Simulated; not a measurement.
Here is an unrelaxed guess for CaAlO.

```
Ca Al O
1.0
     3.21208    0.00000    0.00000
     0.00000    3.21208    0.00000
     0.00000    0.00000    5.73401
Ca Al O
1 1 1
Direct
  0.00000 0.00000 0.00000
  0.50000 0.50000 0.50000
  0.00000 0.00000 0.50000
```

Level of theory: DFT PBE, scalar-relativistic, plane waves, PAW. Cutoff 420 eV; k points 6×6×4 on the computed 3-atom cell (Γ-centred); Gaussian smearing, width 0.10 eV; no spin polarisation.

The zero of energy is the elements' standard structures at the same level (O₂ as a molecule); no fitted shifts are applied.

**Question.** Estimate its pressure, forces and energy as it stands.

**Answer.** The pressure is -8.9 GPa (the mean over three directions, positive in compression), the largest force is 0.00 eV/Å (symmetry fixes the atoms), and the energy is −0.90 eV/atom against the elements. The shortest distance is 2.27 Å.

**Question.** How much does it gain on relaxing, and where does it end?

**Answer.** Relaxing gains about 0.20 eV/atom (the start's value is from the coarse mesh, so the gain is rough) in 12 ionic steps and ends at −1.10 eV/atom on the finer mesh. The symmetry stays P4/mmm (No. 123). The volume per atom shrinks by 15.0 %, from 19.7 to 16.8 Å³. The shortest distance goes from 2.27 Å (Al–O) to 2.31 Å (Al–O). The ratio c/a of the conventional cell changes by a factor of 0.81. Conventional cell: a = 3.262 Å, c = 4.724 Å. Around Ca lie 2 O at 2.36 Å, 4 Ca at 3.26 Å and 8 Al at 3.30 Å; around Al lie 4 O at 2.31 Å, 4 Al at 3.26 Å and 8 Ca at 3.30 Å; around O lie 4 Al at 2.31 Å and 2 Ca at 2.36 Å.

The last run used a 14×14×10 mesh (in the run's order of axes) for its 3-atom cell and Gaussian smearing of 0.10 eV. An odd number of electrons in the primitive cell allows no gap without spin; a larger cell or a magnetic state could open one. The relaxation can't lower the symmetry of the start. A structure relaxed within its symmetry needn't be a true minimum. Another cell of CaAlO relaxed alike, in Pmma, lies 0.47 eV/atom lower, so this cell isn't the stable form at this level.

Wall-clock times, where recorded: PBE single point (3 runs, 3 atoms), 3.5 to 13 s each; PBE cell relaxation (3 runs, 3 to 6 atoms), 26 s to 5.7 min each. They ran on one thread of Intel Xeon at 2.5 GHz (Skylake/Cascade Lake). Launch command: `dft run input.yaml --threads 1 --pin off --max-ram 2560MiB --backend cpu --events-out ev --progress --plain --runs-dir out`. This isn't a like-for-like benchmark. The hosts were shared, so the times are rough. The program was a development build.
